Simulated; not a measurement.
Level of theory: DFT PBE, scalar-relativistic, plane waves, PAW. Settings: cutoff 420 eV, Γ-centred meshes spaced at most about 0.3 Å⁻¹, and about 0.25 Å⁻¹ or finer for metals (2π included), Gaussian smearing. No spin polarisation.

These are static total energies at zero pressure.

Question: Which of these relaxed structures of Al3Sb2P is the lowest in energy?
A.

```
Al Sb P
1.0
     3.30201    0.00000    0.00000
     0.00000    3.30201    0.00000
     0.00000    0.00000   11.09629
Al Sb P
3 2 1
Direct
  0.50000 0.50000 0.12069
  0.50000 0.50000 0.50000
  0.50000 0.50000 0.87931
  0.00000 0.00000 0.31803
  0.00000 0.00000 0.68197
  0.00000 0.00000 0.00000
```

B.

```
Al Sb P
1.0
     2.57894    1.48895    5.51201
    -2.57894    1.48895    5.51201
     0.00000   -2.97791    5.51201
Al Sb P
3 2 1
Direct
  0.84614 0.84614 0.84614
  0.15386 0.15386 0.15386
  0.50000 0.50000 0.50000
  0.32997 0.32997 0.32997
  0.67003 0.67003 0.67003
  0.00000 0.00000 0.00000
```

C.

```
Al Sb P
1.0
     4.07830    0.00000    0.00000
     0.00000    4.07830    0.00000
     0.00000    0.00000    8.59863
Al Sb P
3 2 1
Direct
  0.50000 0.00000 0.01602
  0.00000 0.50000 0.01602
  0.00000 0.00000 0.21556
  0.50000 0.50000 0.37330
  0.00000 0.00000 0.52633
  0.50000 0.50000 0.85277
```

Answer: C. The next of these, A, lies 70 meV/atom higher. Forms: C P4mm; A P4/mmm; B R-3m. Counting P or Sb atoms around Al (for each partner element, those within 1.25 times its shortest distance or 1.15 times the sum of covalent radii, where it is the nearest in units of that sum or under 1.3; a plus sign parts groups by distance over the sum of covalent radii; the shortest distance is added where it exceeds 1.18 times the sum of covalent radii; a slash parts the counts of unlike sites): C has Al 2/1+4; A has Al 8 from 2.7 Å/8 from 3.1 Å; B has Al 2. B holds Sb–Sb nets (shortest 2.98 Å) (bonds between like non-metal atoms; other contacts aren't counted). All come from invented guesses. Even the lowest of the cells shown lies +0.08 eV/atom against the elements.

For metals, differences of a few meV/atom aren't resolved. No dispersion correction is applied, so the spacing and binding between layers, chains or molecules are poorly described (P4mm), and this can change margins and order among such cells. Spin–orbit coupling, which can matter for Sb, is left out. Cells relaxed within their symmetry can be saddle points. Some structure types and database cells were kept out of the candidates from the start, so a known form may be missing.
